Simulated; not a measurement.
Level of theory: DFT PBE, scalar-relativistic, plane waves, PAW, and for the lanthanide a 4f-in-core norm-conserving potential. All cells share a 690 eV cutoff and Γ-centred k meshes spaced at most about 0.3 Å⁻¹ (about 0.25 or finer for metals, 2π included). No spin polarisation in the final relaxations.

Temperature and zero-point effects are left out.

Two relaxed structures of Ho₃Hf:

A.

```yaml
crystal:
  lattice:
    - [4.80219, 0.00000, 0.00000]
    - [0.00000, 4.80219, 0.00000]
    - [0.00000, 0.00000, 4.80219]
  atoms:
    - { symbol: Ho, position: [0.00000, 0.50000, 0.50000] }
    - { symbol: Ho, position: [0.50000, 0.00000, 0.50000] }
    - { symbol: Ho, position: [0.50000, 0.50000, 0.00000] }
    - { symbol: Hf, position: [0.00000, 0.00000, 0.00000] }
```

B.

```yaml
crystal:
  lattice:
    - [0.00000, 3.82567, 3.82567]
    - [3.82567, 0.00000, 3.82567]
    - [3.82567, 3.82567, 0.00000]
  atoms:
    - { symbol: Ho, position: [0.25000, 0.25000, 0.25000] }
    - { symbol: Ho, position: [0.75000, 0.75000, 0.75000] }
    - { symbol: Ho, position: [0.50000, 0.50000, 0.50000] }
    - { symbol: Hf, position: [0.00000, 0.00000, 0.00000] }
```

Problem. Which form is favoured at zero pressure, and by what margin per atom?

Solution. A is lower, by 151 meV/atom. A has the Cu3Au (L1_2) type, space group Pm-3m (No. 221), 27.7 Å³/atom and no gap on its mesh; B has the BiF3 (D0_3) type, space group Fm-3m (No. 225), 28.0 Å³/atom and no gap. Counting all near atoms (those within 1.25 times the shortest distance at each site; a plus sign parts nearer from farther groups), A has Ho 12, Hf 12 and B has Ho 8+6, Hf 8+6. Even the lower one lies +0.11 eV/atom against the reference forms of the elements (uncorrected), so neither is stable at this level. In A, Ho has 4 Hf at 3.40 Å and 8 Ho at 3.40 Å; around Hf lie 12 Ho at 3.40 Å. In B, Ho on a site of symmetry -43m is surrounded by 4 Hf at 3.31 Å, 4 Ho at 3.31 Å and 6 Ho at 3.83 Å; Ho on a site of symmetry m-3m has 8 Ho at 3.31 Å and 6 Hf at 3.83 Å; Hf has 8 Ho at 3.31 Å and 6 Ho at 3.83 Å. Both come from invented guesses.

These runs have no spin–orbit coupling, which can matter for Hf. A magnetic state wasn't ruled out in cells without spin, among them Fm-3m. Cells relaxed within their symmetry can be saddle points.

The lanthanide is trivalent by construction, without f bands, f moments or other valences.

Of two of the runs behind this (PBE cell relaxation; inputs of 4 atoms), the shorter needed 3 min of wall time and the longer 3.8 min, on one thread of Intel Xeon at 2.5 GHz (Skylake/Cascade Lake). Launch command: `dft run input.yaml --threads 1 --pin off --max-ram 2560MiB --backend cpu --events-out ev --progress --plain --runs-dir out`. The hosts were shared, and the program was a development build.
